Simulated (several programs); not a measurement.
## What each method gives for RuBr2 (1T monolayer)

A free-standing 1T monolayer of RuBr2, relaxed with r2SCAN in the unnamed code, was computed with several methods. In-plane lattice: a = 3.744 Å, b = 3.744 Å, γ = 120.0°; thickness between the outer nuclei 2.68 Å. Around Ru lie 6 Br at 2.54 Å; around Br lie 3 Ru at 2.54 Å. Computed, not measured; no magnetism was allowed, and whether the structure is a known phase isn't checked.

```yaml
crystal:
  lattice:
    - [3.74423, 0.00000, 0.00000]
    - [-1.87211, 3.24260, 0.00000]
    - [0.00000, 0.00000, 30.20011]
  atoms:
    - { symbol: Ru, position: [0.00000, 0.00000, 0.29801] }
    - { symbol: Br, position: [0.33333, 0.66667, 0.34240] }
    - { symbol: Br, position: [0.66667, 0.33333, 0.25363] }
```
Periodic in the plane only; c spans the vacuum.

Gaps and times are for a single point on this cell. Times are rough, from shared hosts (AMD EPYC 7R13 Processor; Arm Neoverse V2; NVIDIA H100 80GB HBM3), and each method has its own mesh and cell size. PM6 (MOPAC), PM7 (MOPAC), GFN1-xTB (tblite), GFN2-xTB (tblite) treat a cluster of cells at its zone centre, which samples few k points: where these miss a band edge, the gap comes out too large for that reason alone. Gaps from k meshes are read at a limited set of points (mesh, symmetry points, PBE's band edges), so each method's own least gap may be somewhat smaller. xTB and the PM methods were fitted mostly to molecules, and can miss a solid's gap by electronvolts. Minimal bases can be far off for gaps. Times of the plane-wave ladder aren't listed, since it ran on unlike processors and cards. d marks a direct gap, i an indirect one (no mark: not told apart), a dash a value that wasn't computed or didn't pass its checks.

| method | kind | gap (eV) | atoms computed | processor time |
| --- | --- | --- | --- | --- |
| GFN1-xTB (tblite) | tight binding | 1.22 | cluster | – |
| GFN2-xTB (tblite) | tight binding | 0.77 | cluster | – |
| light PBE (260 eV and a coarse mesh) | light plane-wave | 1.08 i | 3 | 3.1 s |
| PBE/single zeta (GPAW) | small basis | 1.06 d | 3 | – |
| PBE+SOC | semilocal | 1.06 d | 3 | – |
| LDA | semilocal | 0.93 d | 3 | – |
| PBE | semilocal | 1.07 d | 3 | – |
| PM6 (MOPAC) | semi-empirical | 3.80 | cluster | – |
| PM7 (MOPAC) | semi-empirical | 4.10 | cluster | – |
| LC-ωPBE | hybrid | 8.51 d | 3 | – |
| r2SCANh | hybrid | 2.47 d | 3 | – |
| PBE0 | hybrid | 3.57 d | 3 | – |
| HSE06 | hybrid | 2.80 d | 3 | – |
| r2SCAN | semilocal | 1.53 d | 3 | – |
| HSE06+SOC | hybrid | 2.78 d | 3 | – |

Against HSE06 (2.80 eV) and with closed or daggered gaps left aside, the nearest gap at the points sampled is that of HSE06+SOC (-0.02 eV) and the farthest that of LC-ωPBE (+5.71 eV). HSE06 is only a yardstick of convenience, and nearness to it can be luck.

Runs without a result: GLLB-SC (GPAW) (single point, out of time).

Only the rows marked +SOC include spin-orbit coupling.
